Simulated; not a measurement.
Level of theory: DFT PBE, scalar-relativistic, plane waves, PAW. The screen uses 420 eV, coarse Γ-centred meshes (up to 0.6 Å⁻¹ on the start cell), Gaussian smearing of 0.2 eV, tolerances of 0.08 eV/Å and 0.8 GPa and 16 steps at most, with the symmetry of each start kept. Magnetic atoms start with parallel moments. Energies are free energies per atom, good to about 0.1 eV/atom between metallic cells, end volumes are rough, and groups of ends are read at 0.1 Å.

Two unrelaxed guesses for ZnCu2Br3:

A.

Space group P-6m2 (No. 187). a = 4.699 Å, b = 4.699 Å, c = 7.843 Å, α = 90.00°, β = 90.00°, γ = 120.00°
```json
{"atom": "Zn", "site": "1a", "symmetry": "-6m2", "x": "0.0000", "y": "0.0000", "z": "0.0000"}
{"atom": "Cu", "site": "2g", "symmetry": "3m.", "x": "0.0000", "y": "0.0000", "z": "0.3361"}
{"atom": "Br", "site": "1d", "symmetry": "-6m2", "x": "0.3333", "y": "0.6667", "z": "0.5000"}
{"atom": "Br", "site": "2i", "symmetry": "3m.", "x": "0.6667", "y": "0.3333", "z": "0.7520"}
```

B.

Space group P6/mmm (No. 191). a = 4.984 Å, b = 4.984 Å, c = 7.026 Å, α = 90.00°, β = 90.00°, γ = 120.00°
```json
{"atom": "Zn", "site": "1a", "symmetry": "6/mmm", "x": "0.0000", "y": "0.0000", "z": "0.0000"}
{"atom": "Cu", "site": "2c", "symmetry": "-6m2", "x": "0.3333", "y": "0.6667", "z": "0.0000"}
{"atom": "Br", "site": "2e", "symmetry": "6mm", "x": "0.0000", "y": "0.0000", "z": "0.2385"}
{"atom": "Br", "site": "1b", "symmetry": "6/mmm", "x": "0.0000", "y": "0.0000", "z": "0.5000"}
```

**Question.** Does the order of the two change on relaxation?

**Answer.** As given, A is lower by 4.52 eV/atom. Relaxed, A is lower by 0.17 eV/atom, so the order holds. A goes from P-6m2 at 25.0 Å³/atom to P-6m2 at 22.5 Å³/atom and gains 0.13 eV/atom. B goes from P6/mmm at 25.2 Å³/atom to P6/mmm at 28.3 Å³/atom and gains 4.48 eV/atom. The closest pair in A goes from Cu–Cu at 2.57 Å to Cu–Br at 2.56 Å. The closest pair in B goes from Zn–Br at 1.68 Å to Zn–Cu and Cu–Cu at 2.51 Å. At the end: counting Br atoms around Cu and Zn (those within 1.25 times the shortest such distance or 1.15 times the sum of covalent radii; a plus sign parts nearer from farther groups; the shortest distance is added where it is long for a bond), A has Zn 6 from 3.0 Å, Cu 3+3 and B has Zn 2, Cu 6 from 3.6 Å. B holds Br–Br units of three or more atoms (shortest 2.59 Å); in A the shortest Br–Br distance is 3.59 Å.

No Hubbard U is applied to the 3d shell of Cu. The starting moments died out in these cells; another start or a finer mesh might hold them.

Run times: of two of the runs behind this (PBE cell relaxation; inputs of 6 atoms), the shorter took 85 s of wall time and the longer 2.4 min, on one thread of Arm Neoverse V2. Launch command: `dft run input.yaml --threads 1 --pin off --max-ram 2560MiB --backend cpu --events-out ev --progress --plain --runs-dir out`. The hosts were shared with other jobs. The program was a development build.
